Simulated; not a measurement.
Ca3MgF8 on the sites of the fluorite structure (relaxed group Cmmm), relaxed with r2SCAN in a PAW code: the symmetry is Cmmm (No. 65, orthorhombic); a = 7.461 Å, b = 10.650 Å, c = 3.786 Å in the conventional setting, 12.54 Å³ an atom. Around Ca lie 8 F at 2.29–2.35 Å; around F lie 1 Mg at 2.17 Å and 3 Ca at 2.34–2.36 Å; around Ca lie 8 F at 2.32–2.36 Å; around F lie 2 Mg at 2.26 Å and 2 Ca at 2.35 Å; around F lie 4 Ca at 2.29–2.32 Å; around Mg lie 8 F at 2.17–2.26 Å. The primitive cell holds 12 atoms in 150.43 Å³. Values at 0 K without nuclear motion; spin polarisation is off, and the phase may be a hypothetical one.

Computed values: HSE06 (2×2×4) gives a least gap of 8.88 eV, direct. r2SCAN's ε∞ is 2.18.

(1) What is the density?

(2) At what wavelength does absorption set in by HSE06, excitons left aside?

(3) What refractive index and reflectivity at normal incidence follow, below the gap and above the phonons?

## Answers

(1) The cell holds 3 Ca, 8 F, 1 Mg: M = 3×40.078 + 8×18.998 + 1×24.305 = 296.52 u in V = 150.43 Å³. ρ = 1.66054 × M/V = 1.66054 × 296.52/150.43 = 3.273 g/cm³, for the static r2SCAN lattice.

(2) λ = 1239.84 eV nm/E: 140 nm for the least gap. That lies in the ultraviolet, so by this gap the crystal is transparent to visible light.

(3) n = √2.18 = 1.476; R = ((n − 1)/(n + 1))² = (0.476/2.476)² = 3.7 % a face.

The meshes of the hybrids are coarse, so their gaps aren't converged to the digits shown.

For a response run the program warns that the ground state's bands aren't all converged, so ε∞ carries an extra error.

Timing: 5 timed runs behind this (inputs of 12 atoms) took 15 to 66 s of wall time each (median 22 s), on one NVIDIA H100 GPU, with 2 threads of AMD EPYC 7R13 (Zen 3). For example: r2SCAN relaxation, 15 s; HSE06 single point, 37 s. The times give a sense of scale, and aren't a controlled comparison. The hosts were shared, and the program was a development build.
